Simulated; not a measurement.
Li3P: reading a single point

```
P Li
1.0
     2.15737    3.73667    0.00000
    -2.15737    3.73667    0.00000
     0.00000    0.00000    7.68135
P Li
2 6
Direct
  0.33330 0.33340 0.25000
  0.66660 0.66670 0.75000
  0.00000 0.00000 0.25000
  0.00000 0.00000 0.75000
  0.33330 0.33340 0.59700
  0.66660 0.66670 0.09700
  0.33330 0.33340 0.90300
  0.66670 0.66670 0.40300
```

Level: PBEsol, no spin polarisation; 420 eV; 7×7×4 Γ-centred mesh; fermi-dirac occupations (width 0.1291 eV); the program, fixed geometry.

Where is the largest force?

The largest is on Li5 (and as large on other atoms): 0.53 eV/Å, components (0.00, 0.00, -0.53). It makes 180° with the line to a nearest neighbour, Li7 at 2.35 Å, pointing away from it.

Give the Bader charges.

Bader charges in e: Li +0.84, P -2.51. In the mean Li gives up most and P takes most.

What is the formation energy?

-0.69 eV an atom against the elements' usual phases (free molecules for gases, crystals otherwise, with no correction for O₂ or N₂), so it is bound against them; other compounds may still compete. Relaxing would lower it.

What does the stress say?

The pressure is -2.7 GPa (compression positive), so with the atoms held at these fractions the cell would first shrink. The principal stresses -3.5, -3.5, -1.2 GPa differ, so its shape would change too.

Metal or insulator? Give the gap.

The gap is 0.94 eV, indirect (the least direct gap found is 2.14 eV).

Describe some of the short contacts.

Li–Li at 2.35 Å: least valence density 0.06 e/Å³ and ELF 0.06 there, a closed-shell (ionic or weak) contact. P–Li at 2.49 Å: least valence density 0.14 e/Å³ and ELF 0.06 there, a closed-shell (ionic or weak) contact. These are pseudo-fields; inside the PAW spheres they differ from the all-electron ones.

Origin: a known structure type with other elements, at an estimated volume, so it need not be a known compound. Caveats: the mesh misses a band edge that the path finds.

Timing: the run behind this (8 atoms in its input) took 61 s (wall time) on one thread (processor not recorded). The program was a development build.
